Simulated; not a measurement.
Energy, volume and coordination in BeCd₃S₄

Method: DFT PBE, scalar-relativistic, plane waves, PAW. All cells share a 420 eV cutoff and Γ-centred k meshes spaced about 0.3 Å⁻¹ or finer (0.25 for metals, 2π included). No spin polarisation.

Temperature and zero-point effects are left out. Rows are sorted by volume; energies count from the lowest form computed. Coordination counts S atoms around Be and Cd (those within 1.25 times the shortest such distance or 1.15 times the sum of covalent radii).

```csv
row,form,source,atoms,coordination,V (Å³/atom),gap on mesh (eV),ΔE (meV/atom)
1,I-42m,invented,8,"Be 4, Cd 4",22.5,1.62,7
2,Pmn2_1,invented,16,"Be 4, Cd 4",22.5,1.66,0
3,P-43m,invented,8,"Be 4, Cd 4",22.6,1.64,26
4,P-4m2,invented,8,"Be 4, Cd 4",22.7,1.42,?
5,P-43m,invented,8,"Be 4, Cd 4",29.8,1.51,124
```

The cell of row 4:

```
CELL_PARAMETERS angstrom
3.93407 0.00000 0.00000
0.00000 3.93407 0.00000
0.00000 0.00000 11.72800
ATOMIC_POSITIONS crystal
Be 0.00000 0.00000 0.00000
Cd 0.00000 0.00000 0.50000
Cd 0.50000 0.50000 0.22671
Cd 0.50000 0.50000 0.77329
S 0.00000 0.50000 0.08894
S 0.50000 0.00000 0.91106
S 0.00000 0.50000 0.63664
S 0.50000 0.00000 0.36336
```

Task: How far above the lowest form does the open row lie?

Result: 54 meV/atom, which puts it above row 3 and below row 5. Counting S atoms around Be and Cd, row 4 and the lowest form (row 2) both have Be 4, Cd 4.

An observed structure of this formula, if there is one, may be missing.

Kohn–Sham gaps at this level usually fall short of measured ones. Cells relaxed within their symmetry can be saddle points. Some types were kept out of the candidates beforehand, so the set may lack a known form.

Cost: 10 of the runs behind this (PBE cell relaxation; inputs of 8 to 16 atoms) took 7.1 s to 5.2 min of wall time each (median 69 s), on one thread of Intel Xeon Platinum 8259CL (Skylake/Cascade Lake). Launch command: `dft run input.yaml --threads 1 --pin off --max-ram 2560MiB --backend cpu --events-out ev --progress --plain --runs-dir out`. The hosts were shared, so the times are rough. The program was a development build.
